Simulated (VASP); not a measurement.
Set up this calculation in VASP 6.6.1, as the native input.

```yaml
Task: relaxation of the atoms
Functional: PBEsol
Potentials_or_basis: VASP PAW PBE potentials, release 64 (Mg, O)
Cutoff: 520 eV
k_mesh: 9 × 6 × 1
Occupations: gaussian, width 0.03 eV
Spin: no spin polarisation
Dipole_correction: yes
Further_INCAR_settings: ALGO = Normal; EDIFF = 1e-07; IBRION = 2; EDIFFG = -0.01; NSW = 90
```

The structure of MgO lies in POSCAR:

```
MgO
1.0
    2.9754204700      0.0000000000      0.0000000000
    0.0000000000      4.2078800000      0.0000000000
    0.0000000000      0.0000000000     24.4140044400
Mg O
8 8
Direct
    0.0000000000      0.0000000000      0.2867206800
    0.5000000000      0.5000000000      0.3476576300
    1.0000000000      0.0000000000      0.4085945800
    0.5000000000      0.5000000000      0.4695315300
    1.0000000000      0.0000000000      0.5304684700
    0.5000000000      0.5000000000      0.5914054200
    0.0000000000      0.0000000000      0.6523423700
    0.5000000000      0.5000000000      0.7132793200
    0.0000000000      0.5000000000      0.2867206800
    0.5000000000      1.0000000000      0.3476576300
    0.0000000000      0.5000000000      0.4085945800
    0.5000000000      0.0000000000      0.4695315300
    0.0000000000      0.5000000000      0.5304684700
    0.5000000000      0.0000000000      0.5914054200
    0.0000000000      0.5000000000      0.6523423700
    0.5000000000      0.0000000000      0.7132793200
```

The cell was built by a generator and needn't be a form met in nature.

The input as run:

INCAR

```
PREC = Accurate
ENCUT = 520
EDIFF = 1E-7
ISMEAR = 0
SIGMA = 0.03
LREAL = False
LASPH = True
NELM = 120
ALGO = Normal
ISIF = 2
LWAVE = False
LCHARG = False
LDIPOL = True
IDIPOL = 3
DIPOL = 0.5 0.5 0.500
GGA = PS
IBRION = 2
NSW = 90
EDIFFG = -0.01
KPAR = 4
```

KPOINTS

```
Automatic mesh
0
Gamma
  9 6 1
```

Potentials or basis: VASP PAW PBE potentials, release 64 (Mg, O).

Run with:

```sh
$ cat potpaw_PBE.64/Mg/POTCAR potpaw_PBE.64/O/POTCAR > POTCAR
$ mpirun -np 4 vasp_std > vasp.out
```

Results of the run:

```yaml
Energy_gained_by_relaxing: 15.2 meV/atom
Ionic_steps: 16
Largest_force_after_relaxing: 0.009 eV/Å
Band_gap_on_the_k_mesh: 2.13 eV, direct
```

Caveat: the PAW data sets were made with another functional, which shifts forces and pressure a little.

It took 20 min on 4 MPI ranks on Intel(R) Xeon(R) Platinum 8259CL CPU @ 2.50GHz (Skylake/Cascade Lake), on a shared host, peak memory 0.53 GiB a rank.
